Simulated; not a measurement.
input.yaml:

```yaml
crystal:
  lattice:
    - [4.3669403852, 0.0, 0.0]
    - [0.0, 4.3669403852, 0.0]
    - [0.0, 0.0, 5.4368510134]
  atoms:
    - { symbol: Th, position: [0.0, 0.5, 0.0] }
    - { symbol: Th, position: [0.5, 0.0, 0.5] }
    - { symbol: "N", position: [0.0, 0.0, 0.25] }
    - { symbol: "N", position: [0.0, 0.0, 0.75] }
basis:
  ecutwfc: 420
  ecutrho_ratio: 4
kpoints:
  mp_grid: { grid: [4, 4, 4] }
hamiltonian:
  xc: pbesol
scf:
  occupations: { method: gaussian, width: 0.05 }
output:
  forces: true
  stress: true
  eigenvalues: true
relax:
  f_tol: 0.04
  max_steps: 40
  cell: { stress_tol: 0.4, fix: [volume] }
```

Launched as:
```sh
dft run input.yaml --threads 4 --pin off --max-ram 4096MiB --backend cpu --events-out ev --progress --plain --runs-dir out
```

This is a trial structure; measured cells of the compound in the Crystallography Open Database are in space group Fm-3m (rock salt).

**Question.** Predict the main results.

**Answer.** Energy lowered by 307.3 meV/atom, pressure -19.4 GPa, gap on the mesh zero (metallic) (PBEsol, scalar-relativistic).

**Question.** About how long does the run take on 4 threads of Arm Neoverse N1 (shared host), and how much memory does it need?

**Answer.** About 16 s, with a peak of 0.48 GiB.

Output, machine lines left out:

```
Pseudopotentials: kind: paw
Pseudopotential: Th, paw, valence charge 12, recommended cutoff 420 eV (normal), Th.paw
Pseudopotential: N, paw, valence charge 5, recommended cutoff 420 eV (normal), N.paw
Crystal: 4 atoms, lattice volume = 103.682 Å³
Basis set: ecut = 420 eV, 2051 PW (Γ), exchange–correlation on 60×60×80 points (8 copies of the dense FFT grid, shifted against one another)
Bands: 21, of which v1, the nominal top of the filled ones, is band 17 counted from 1 (16 counted from 0)
Symmetry: 16 space group operations
Space group: P42/mmc (ITA 131), of the structure as read, at distance tolerance 4.7e-5 Å
k-points: 18 of 64
Initial density: superposition of atomic densities (neutral atoms: chi_scale 0, normalization atom), corrected by the library's trained network
Initial wavefunctions: pseudopotential atomic-orbital guess
Functional: x = pbesol(κ = 0.804, μ = 0.12346), c = pbesol(β = 0.046)
```

```
SCF iter   1: F=—  HF=-26871.701005 eV  |F-HF|=—  |Δ(HF+E_count)|=         —  Δρ=9.47e-3  dr2=9.90e-2  ethr=1.77e-3  ⟨swp⟩=6.1  Hψ=1784  notcnv=0
SCF iter   2: F=—  HF=-26871.696163 eV  |F-HF|=—  |Δ(HF+E_count)|=   4.84e-3  Δρ=6.17e-3  dr2=6.90e-2  ethr=2.91e-4  ⟨swp⟩=3.0  Hψ=795  notcnv=0  defer=1
SCF iter   3: F=—  HF=-26871.689893 eV  |F-HF|=—  |Δ(HF+E_count)|=   6.27e-3  Δρ=2.23e-3  dr2=4.49e-3  ethr=2.03e-4  ⟨swp⟩=2.0  Hψ=496  notcnv=0  defer=1
SCF iter   4: F=—  HF=-26871.690543 eV  |F-HF|=—  |Δ(HF+E_count)|=   6.50e-4  Δρ=4.83e-4  dr2=4.17e-4  ethr=1.32e-5  ⟨swp⟩=2.4  Hψ=616  notcnv=0  defer=1
SCF iter   5: F=—  HF=-26871.690561 eV  |F-HF|=—  |Δ(HF+E_count)|=   1.78e-5  Δρ=1.06e-4  dr2=1.19e-5  ethr=1.23e-6  ⟨swp⟩=1.5  Hψ=387  notcnv=0  defer=1
SCF iter   6: F=—  HF=-26871.690604 eV  |F-HF|=—  |Δ(HF+E_count)|=   4.30e-5  Δρ=2.47e-5  dr2=8.97e-7  ethr=3.50e-8  ⟨swp⟩=2.7  Hψ=664  notcnv=0  defer=1
SCF iter   7: F=—  HF=-26871.690604 eV  |F-HF|=—  |Δ(HF+E_count)|=   1.77e-7  Δρ=1.21e-5  dr2=2.19e-7  ethr=2.94e-10  ⟨swp⟩=8.4  Hψ=1868  notcnv=0
SCF iter   8: F=-26871.690604 eV  HF=-26871.690604 eV  |F-HF|=4.18e-10  |Δ(HF+E_count)|=   6.11e-9  Δρ=1.84e-6  dr2=6.96e-9  ethr=2.94e-10  ⟨swp⟩=4.1  Hψ=1192  notcnv=0
SCF 1 converged in 8 iterations: F = -26871.690604 eV  dr2 = 6.96e-9
relax step   1: F+E_penalty+E_count = -26871.69060392 eV  Δ(F+E_penalty+E_count) = +0.000e0 eV  max|allowed force component| = 3.123e-17 eV/Å  Δτ_max = 0.0000 Å  P = -18.243 GPa  Ω = 103.682 Å³  fix = [volume]  reactions: volume -18.243 GPa  (8 SCF iters, dr2 threshold 1.00e-7 eV, accepted)
...
SCF 2 converged in 10 iterations: F = -26872.242758 eV  dr2 = 1.10e-8
SCF 3 converged in 6 iterations: F = -26872.695354 eV  dr2 = 7.87e-8
SCF 4 converged in 6 iterations: F = -26872.869581 eV  dr2 = 2.12e-7
SCF 5 converged in 5 iterations: F = -26872.871169 eV  dr2 = 2.96e-8
SCF 6 converged in 6 iterations: F = -26872.916634 eV  dr2 = 9.33e-10
SCF 7 converged in 5 iterations: F = -26872.919878 eV  dr2 = 1.31e-7
...
SCF iter   3: F=—  HF=-26872.919994 eV  |F-HF|=—  |Δ(HF+E_count)|=   9.29e-8  Δρ=6.07e-6  dr2=2.55e-8  ethr=2.41e-10  ⟨swp⟩=2.0  Hψ=489  notcnv=0
SCF iter   4: F=—  HF=-26872.919994 eV  |F-HF|=—  |Δ(HF+E_count)|=   6.94e-9  Δρ=1.38e-6  dr2=3.59e-9  ethr=7.51e-11  ⟨swp⟩=2.0  Hψ=536  notcnv=0
SCF iter   5: F=-26872.919994 eV  HF=-26872.919994 eV  |F-HF|=1.09e-11  |Δ(HF+E_count)|=  3.89e-10  Δρ=2.14e-7  dr2=5.25e-11  ethr=7.53e-12  ⟨swp⟩=6.8  Hψ=1634  notcnv=0
SCF 8 converged in 5 iterations: F = -26872.919994 eV  dr2 = 5.25e-11
```

```
SCF converged after 5 iterations
Free energy (F): -26872.919994 eV
E sigma→0 (E₀):  -26872.916391 eV
Entropy (-TS):   -0.007205 eV (-1.801 meV/atom)
Fermi energy:    9.920116 eV
--- Forces (eV/Å), atoms counted from 1 ---
  atom   1  Th     0.00000000     0.00000000     0.00000000
  atom   2  Th     0.00000000     0.00000000     0.00000000
  atom   3  N      0.00000000     0.00000000     0.00000000
  atom   4  N      0.00000000     0.00000000     0.00000000
--- Stress (GPa, compression-positive) ---
      -19.437156       0.000000       0.000000
        0.000000     -19.437156       0.000000
        0.000000       0.000000     -19.290370
  P = ⅓ Tr σ = -19.3882 GPa (-193.882 kbar)
--- Relaxed structure (6 steps of the walk, 6 accepted, 2 SCFs on fresh bases) ---
  F+E_penalty+E_count = -26872.91999359 eV   max|allowed force component| = 1.041e-17 eV/Å   (the final SCF, on the basis selected at the relaxed cell)
  cell:  # Å, volume = 103.6817 Å³
    - [4.04732, 0.00000, 0.0]
    - [0.00000, 4.04732, 0.0]
    - [0.0, 0.0, 6.32946]
  atoms:
    - { symbol: Th, position: [0.00000, 0.5, 0.00000] }
    - { symbol: Th, position: [0.5, 0.00000, 0.50000] }
    - { symbol: N, position: [0.00000, 0.00000, 0.25000] }
    - { symbol: N, position: [0.00000, 0.00000, 0.75000] }
```

Absolute energies hang on the potentials; compare differences alone.

For elements this heavy, spin–orbit coupling would shift levels and gaps; it isn't included here. The k-mesh is coarse, so small energy differences aren't converged.
